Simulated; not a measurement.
Surface calculation: fcc Au (111), 3 layers

The slab is cut from the fcc crystal, the stable phase, as relaxed on PAW files (17.54 Å³/atom), with 16 Å of vacuum and a dipole correction:

```
Au
1.0
     2.91638    0.00000    0.00000
    -1.45819    2.52566    0.00000
     0.00000    0.00000   20.76240
Au
3
Direct
  0.16667 0.33333 0.38531
  0.50000 0.00000 0.50000
  0.83333 0.66667 0.61469
```

Computed with an electronic-structure code; functional r²SCAN, scalar-relativistic. Settings: a Γ-centred 16×16×1 k mesh, Fermi–Dirac smearing of 0.08 eV, no spin polarisation. Methods: LAPW: all electrons, basis error target 1 meV/atom; PAW: frozen-core files, cutoff 500 eV.

The bulk energy comes from a cell in the slab's orientation on a 16×16×6 mesh. The surface energy is (E(slab) − N·E(bulk))/2A at zero smearing, the mean of both faces; thin slabs carry quantum-size effects.

Spin–orbit coupling is left out, which matters for the heavy atoms. The PAW files were made under PBE.

Problem. As cut, the LAPW slab lies 0.845 eV above 3 atoms of bulk. What surface energy is that?

Solution. Over two faces of 7.37 Å² it is 57.4 meV/Å², and times 16.02 J/m² per eV/Å² that gives γ = 0.919 J/m².

Problem. What do relaxation and the other method give, and what work function comes out?

Solution. 

| method | γ as cut (J/m²) | γ relaxed (J/m²) | Φ as cut (eV) | Φ relaxed (eV) |
| --- | --- | --- | --- | --- |
| LAPW | 0.919 | 0.915 | 5.27 | 5.29 |
| PAW | 0.919 | 0.915 | 5.27 | 5.29 |

Problem. How do the spacings between the planes relax?

Solution. From the bottom face up: d12 +1.2 % of 2.381 Å, d23 +1.2 % of 2.381 Å.

Problem. What changes if the vacuum is set to 9 Å?

Solution. LAPW then gives: no gap, work function 5.30 eV; PAW: no gap, work function 5.29 eV. The program warns that the vacuum is too thin.

Problem. What changes if the images along the normal are cut off in place of the dipole correction?

Solution. LAPW then gives: no gap, work function 5.29 eV; PAW: no gap, work function 5.29 eV.

Problem. A 4f core hole is made on one atom of each kind in every 1×1 cell (PAW hole dataset, neutral cell, valence without spin). What does it cost by layer?

Solution. layer 1 85.44 eV, layer 2 85.73 eV. Shifts between layers mean more than the absolute values, and a whole layer of holes screens otherwise than one hole.

Timing: 11 timed runs behind this (inputs of 3 atoms) needed 25 s to 6.2 min of wall time each (median 2.4 min), on one thread of Arm Neoverse V1. Launch command: `dft run input.yaml --threads 1 --pin off --max-ram 3584MiB --backend cpu --events-out ev --progress --plain --runs-dir out`. The hosts were shared, and the program was a development build.
